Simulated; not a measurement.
All numbers below come from DFT PBE, scalar-relativistic, plane waves, PAW. Cutoff 420 eV, Γ-centred meshes of about 0.25 Å⁻¹ or finer for metals and 0.3 Å⁻¹ for insulators (2π included), Gaussian smearing. No spin polarisation.

Relaxed forms of ZnS₇:

Cell 1.

Space group P4mm (No. 99). a = 4.788 Å, b = 4.788 Å, c = 8.571 Å, α = 90.00°, β = 90.00°, γ = 90.00°
```csv
atom,site,symmetry,x,y,z
Zn,1a,4mm,0.0000,0.0000,0.4612
S,2c,2mm.,0.5000,0.0000,0.5056
S,4d,..m,0.2757,0.2757,0.0405
S,1b,4mm,0.5000,0.5000,0.5701
```

Cell 2.

Space group P2 (No. 3). a = 4.508 Å, b = 5.421 Å, c = 11.506 Å, α = 90.00°, β = 95.88°, γ = 90.00°
```json
{"atom": "Zn", "site": "1a", "symmetry": "2", "x": "0.0000", "y": "0.7742", "z": "0.0000"}
{"atom": "S", "site": "2e", "symmetry": "1", "x": "0.8834", "y": "0.5445", "z": "0.2646"}
{"atom": "S", "site": "2e", "symmetry": "1", "x": "0.1968", "y": "0.7115", "z": "0.3805"}
{"atom": "S", "site": "2e", "symmetry": "1", "x": "0.7038", "y": "0.7979", "z": "0.1391"}
{"atom": "S", "site": "1b", "symmetry": "2", "x": "0.0000", "y": "0.9301", "z": "0.5000"}
```

Cell 3.

Space group R3m:H (No. 160). a = 9.149 Å, b = 9.149 Å, c = 8.799 Å, α = 90.00°, β = 90.00°, γ = 120.00°
```tsv
atom	site	symmetry	x	y	z
Zn	3a	3m	0.0000	0.0000	0.7262
S	9b	.m	0.2153	0.4306	0.6073
S	9b	.m	0.7917	0.2083	0.3710
S	3a	3m	0.0000	0.0000	0.4840
```

Question: Order them by Kohn–Sham gap, widest first, and say which is lowest in energy.

Answer: Gaps on the mesh: 1.82 eV for cell 2, 0.69 eV for cell 3, none for cell 1. Lowest in energy is cell 2; cell 3 lies 182 meV/atom higher and cell 1 lies 282 meV/atom higher. The lowest form also has the widest gap. Counting S atoms around Zn (those within 1.25 times the shortest such distance or 1.15 times the sum of covalent radii; a plus sign parts nearer from farther groups): cell 1 (P4mm, 24.6 Å³/atom) has Zn 4 and S–S units of three or more atoms (shortest 2.15 Å); cell 2 (P2, 35.0 Å³/atom) has Zn 2 and S–S units of three or more atoms (shortest 2.05 Å); cell 3 (R3m, 26.6 Å³/atom) has Zn 1+3 and S–S units of three or more atoms (shortest 2.11 Å).

Gaps are read on each cell's k mesh and can be smaller between its points; Kohn–Sham gaps at this level usually fall short of measured ones, and a small gap can close altogether. Weakly bound directions are ill-defined at this level, which has no dispersion term (P4mm, P2, R3m), and this can change margins and order among such cells. Cell 2 has imaginary phonons (to 51i cm⁻¹), so it is a saddle point at this level. Other cells relaxed within their symmetry can be saddle points. Some candidate types were left out of the draw beforehand, so a known form may be missing.

Wall time of the runs, where recorded: PBE cell relaxation (3 runs, 8 atoms), 63 s to 1.9 min each on one thread; PBE phonon run, 13 min on 3 threads. They ran on Arm Neoverse V2. Launch command of the longest: `dft run input.yaml --threads 3 --pin off --max-ram 7680MiB --backend cpu --events-out ev --progress --plain --runs-dir out`. Each time covers all that its run computed. The hosts were shared with other jobs. The program was a development build.
